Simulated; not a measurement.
# In2SbAs: the cost of one run

All numbers below are computed with an electronic-structure code (DFT, plane waves, PAW, no spin polarisation).

**1. The system as given**

The cell holds 16 atoms (As4In8Sb4): a = 8.940 Å, b = 8.940 Å, c = 7.360 Å, α = 90.00°, β = 90.00°, γ = 120.00°.

Structure file:

```xyz
16
Lattice="8.9404 0.0000 0.0000 -4.4702 7.7426 0.0000 0.0000 0.0000 7.3600" Properties=species:S:1:pos:R:3 pbc="T T T"
As    2.2351    1.2904    0.0065
Sb    0.0000    2.5809    3.6617
In    2.2351    1.2904    4.7132
In    0.0000    2.5809    0.8186
As    0.0000    5.1617    0.0065
Sb   -2.2351    6.4522    3.6617
In    0.0000    5.1617    4.7132
In   -2.2351    6.4522    0.8186
As    6.7053    1.2904    0.0065
Sb    4.4702    2.5809    3.6617
In    6.7053    1.2904    4.7132
In    4.4702    2.5809    0.8186
As    4.4702    5.1617    0.0065
Sb    2.2351    6.4522    3.6617
In    4.4702    5.1617    4.7132
In    2.2351    6.4522    0.8186
```

**2. Run 1: PBE**

input.yaml reads:

```yaml
crystal:
  lattice:
    - [8.9403822642, -1.0e-10, 0.0]
    - [-4.4701911321, 7.7425981604, 0.0]
    - [0.0, 0.0, 7.3600104855]
  atoms:
    - { symbol: As, position: [0.3333333333, 0.1666666667, 0.0008839935] }
    - { symbol: Sb, position: [0.1666666667, 0.3333333333, 0.4975098333] }
    - { symbol: In, position: [0.3333333333, 0.1666666667, 0.6403791119] }
    - { symbol: In, position: [0.1666666667, 0.3333333333, 0.1112270611] }
    - { symbol: As, position: [0.3333333333, 0.6666666667, 0.0008839935] }
    - { symbol: Sb, position: [0.1666666667, 0.8333333333, 0.4975098333] }
    - { symbol: In, position: [0.3333333333, 0.6666666667, 0.6403791119] }
    - { symbol: In, position: [0.1666666667, 0.8333333333, 0.1112270611] }
    - { symbol: As, position: [0.8333333333, 0.1666666667, 0.0008839935] }
    - { symbol: Sb, position: [0.6666666667, 0.3333333333, 0.4975098333] }
    - { symbol: In, position: [0.8333333333, 0.1666666667, 0.6403791119] }
    - { symbol: In, position: [0.6666666667, 0.3333333333, 0.1112270611] }
    - { symbol: As, position: [0.8333333333, 0.6666666667, 0.0008839935] }
    - { symbol: Sb, position: [0.6666666667, 0.8333333333, 0.4975098333] }
    - { symbol: In, position: [0.8333333333, 0.6666666667, 0.6403791119] }
    - { symbol: In, position: [0.6666666667, 0.8333333333, 0.1112270611] }
kpoints:
  mp_grid: { grid: [3, 3, 2] }
hamiltonian:
  xc: pbe
scf:
  occupations: { method: fermi_dirac, width: 0.069 }
md:
  ensemble: nvt_langevin
  temperature: 800
  timestep: 1.0
  n_steps: 20
  initial_velocities: maxwell_boltzmann
  seed: 6624
```

Launch:

```console
$ dft run input.yaml --threads 4 --pin off --max-ram 3686MiB --backend cpu --events-out ev --progress --plain --runs-dir out
```

**Question.** How long does this run take on 4 threads of Intel Xeon Platinum 8375C at 2.90GHz (Ice Lake), shared host, and how much memory does it need?

About 4.2 min, with a peak of 2.2 GiB.
